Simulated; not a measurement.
Theory: DFT PBE, scalar-relativistic, plane waves, PAW. Cutoff 420 eV, Γ-centred meshes of about 0.25 Å⁻¹ or finer for metals and 0.3 Å⁻¹ for insulators (2π included), Gaussian smearing. No spin polarisation.

These are static total energies at zero pressure.

Two forms of HfB3N were relaxed alike.

1.

Space group Pmc2_1 (No. 26). a = 3.420 Å, b = 5.344 Å, c = 5.384 Å, α = 90.00°, β = 90.00°, γ = 90.00°
```json
{"atom": "Hf", "site": "2a", "symmetry": "m..", "x": "0.0000", "y": "0.8289", "z": "0.0483"}
{"atom": "B", "site": "2b", "symmetry": "m..", "x": "0.5000", "y": "0.8415", "z": "0.6516"}
{"atom": "B", "site": "2b", "symmetry": "m..", "x": "0.5000", "y": "0.0714", "z": "0.8544"}
{"atom": "B", "site": "2b", "symmetry": "m..", "x": "0.5000", "y": "0.3866", "z": "0.8336"}
{"atom": "N", "site": "2b", "symmetry": "m..", "x": "0.5000", "y": "0.5489", "z": "0.6120"}
```

2.

Space group C2/m (No. 12). a = 11.661 Å, b = 2.998 Å, c = 6.047 Å, α = 90.00°, β = 111.40°, γ = 90.00°
```json
{"atom": "Hf", "site": "4i", "symmetry": "m", "x": "0.9462", "y": "0.5000", "z": "0.1969"}
{"atom": "B", "site": "4i", "symmetry": "m", "x": "0.7684", "y": "0.0000", "z": "0.0690"}
{"atom": "B", "site": "4i", "symmetry": "m", "x": "0.7779", "y": "0.5000", "z": "0.4800"}
{"atom": "B", "site": "4i", "symmetry": "m", "x": "0.6687", "y": "0.5000", "z": "0.6113"}
{"atom": "N", "site": "2c", "symmetry": "2/m", "x": "0.0000", "y": "0.0000", "z": "0.5000"}
{"atom": "N", "site": "2a", "symmetry": "2/m", "x": "0.0000", "y": "0.0000", "z": "0.0000"}
```

**Question.** Which would you expect to be lower, and how large is the difference?

**Answer.** Cell 2 is lower, by 37 meV/atom. Cell 1 has space group Pmc2_1 (No. 26), 9.8 Å³/atom and no gap on its mesh; cell 2 has space group C2/m (No. 12), 9.8 Å³/atom and no gap. Counting B or N atoms around Hf (for each partner element, those within 1.25 times its shortest distance or 1.15 times the sum of covalent radii, where it is the nearest in units of that sum or under 1.3; a plus sign parts groups by distance over the sum of covalent radii), cell 1 has Hf 12+2 and cell 2 has Hf 9. Cell 1 holds B–B chains (shortest 1.64 Å); cell 2 holds B–B nets (shortest 1.69 Å). Both come from trial cells of a structure search.

These runs have no spin–orbit coupling, which can matter for Hf. The zero gap of Pmc2_1 may come from the functional, which often closes small gaps, or the cell may be a true semimetal. With atoms moved at random, cell 1 (by 21 meV/atom) fell into a lower structure. Cell 2 had no clear such test and can be a saddle point.

Of two of the runs behind this (PBE cell relaxation; inputs of 10 atoms), the shorter took 6.4 min of wall time and the longer 8.3 min, on one thread of Arm Neoverse V2. Launch command: `dft run input.yaml --threads 1 --pin off --max-ram 2560MiB --backend cpu --events-out ev --progress --plain --runs-dir out`. The hosts were shared with other jobs. The program was a development build.
